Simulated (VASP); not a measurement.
CdO in VASP 6.6.1, single-point calculation

INCAR

```
LWAVE = .FALSE.
LCHARG = .FALSE.
GGA = PE
NBANDS = 16
ALGO = Fast
EDIFF = 1E-7
NELM = 120
PREC = Accurate
ISMEAR = -1
LREAL = .FALSE.
SIGMA = 0.02
NSW = 0
IBRION = -1
LASPH = .TRUE.
ISIF = 2
ENCUT = 520
```

KPOINTS

```
KPOINTS created by Atomic Simulation Environment
0
Monkhorst-Pack
8 8 8
0 0 0
```

POSCAR

```
Cd O
 1.0000000000000000
    -0.0000000000000000    2.5357177757246845    2.5357177757246845
     2.5357177757246845    0.0000000000000000    2.5357177757246845
     2.5357177757246845    2.5357177757246845    0.0000000000000000
 Cd  O
   1   1
Cartesian
  0.0000000000000000  0.0000000000000000 -0.0000000000000000
  1.2678588878623422  1.2678588878623422  1.2678588878623422
```

The recommended PBE PAW datasets give the neutral cell 18 valence electrons.

Command

```
mpirun -np 1 vasp_std
```

Question: How does this run end, and what does it give?

Answer: It converged. Results: gap between bands v and c on the k mesh 0.39 eV; least direct gap on the k mesh 0.39 eV; pressure 5.0 GPa. Band v is the last that the valence electrons fill when counted band by band, and c is the next.

OSZICAR

```
N       E                     dE             d eps       ncg     rms          rms(c)
DAV:   1     0.113235059113E+03    0.11324E+03   -0.10161E+04  2000   0.111E+03
DAV:   2    -0.593866649316E+01   -0.11917E+03   -0.11005E+03  2160   0.280E+02
DAV:   3    -0.968586955546E+01   -0.37472E+01   -0.37399E+01  2376   0.547E+01
DAV:   4    -0.969610868337E+01   -0.10239E-01   -0.10239E-01  2312   0.287E+00
DAV:   5    -0.969614828373E+01   -0.39600E-04   -0.39600E-04  2408   0.155E-01    0.115E+01
RMM:   6    -0.784513362987E+01    0.18510E+01   -0.40828E+00  2043   0.115E+01    0.959E+00
RMM:   7    -0.769298193948E+01    0.15215E+00   -0.24411E-01  2063   0.380E+00    0.457E+00
RMM:   8    -0.767482376434E+01    0.18158E-01   -0.85962E-02  2138   0.252E+00    0.800E-01
RMM:   9    -0.767152888579E+01    0.32949E-02   -0.42391E-03  2229   0.592E-01    0.135E-01
RMM:  10    -0.767195343577E+01   -0.42455E-03   -0.19696E-03  2142   0.275E-01    0.157E-01
RMM:  11    -0.767174837367E+01    0.20506E-03   -0.13774E-04  2202   0.823E-02    0.540E-02
RMM:  12    -0.767172308144E+01    0.25292E-04   -0.10382E-04  2176   0.697E-02    0.402E-03
RMM:  13    -0.767172424651E+01   -0.11651E-05   -0.37284E-06  2164   0.156E-02    0.645E-03
RMM:  14    -0.767172373887E+01    0.50764E-06   -0.10289E-06  2032   0.770E-03    0.963E-04
RMM:  15    -0.767172377761E+01   -0.38741E-07   -0.16405E-07  1543   0.314E-03
   1 F= -.76717238E+01 E0= -.76717236E+01  d E =-.259218E-06
```

The shifted mesh misses Γ, so a band edge there is missed.

On sound settings PBE gives a gap of 0.00 eV on its mesh and a pressure of 5.0 GPa for the intended cell.

The VASP run behind this (2 atoms in its input) needed 25 s of wall time on one MPI rank of Intel Xeon Platinum 8488C. The host was shared, so the time is rough.
